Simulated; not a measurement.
A run of the program:

Contents of input.yaml:

```yaml
crystal:
  lattice:
    - [0.0, 3.15174089, 3.15174089]
    - [3.15174089, 0.0, 3.15174089]
    - [3.15174089, 3.15174089, 0.0]
  atoms:
    - { symbol: Mo, position: [0.0, 0.0, 0.0] }
    - { symbol: Se, position: [0.25, 0.25, 0.25] }
    - { symbol: Se, position: [0.75, 0.75, 0.75] }
hamiltonian:
  xc: { exchange: pbe, correlation: pbe, exx: { coeff: 0.5, omega: 0.2 } }
  pseudopotentials: { kind: paw }
kpoints:
  mp_grid: { grid: [4, 4, 4] }
scf:
  occupations: { method: fermi_dirac, width: 0.05 }
output:
  forces: true
  stress: true
  eigenvalues: true
  write_density: true
  write_potential: true
  elf: true
  volumetric_format: npy
```

Potentials or basis: built-in PAW.

The run is started by

```bash
$ dft run input.yaml --threads 2 --pin off --max-ram 5632MiB --backend cpu --events-out ev --progress --plain --runs-dir out
```

Hardware: 2 threads of Arm Neoverse V2, with other jobs on the host.

Problem. Estimate the wall time of this run.

Solution. Wall time 16 s on 2 threads of Arm Neoverse V2 (shared host), peak memory 0.87 GiB. Counts: scf iterations 25, plane waves 1243, k points 8, bands 28.
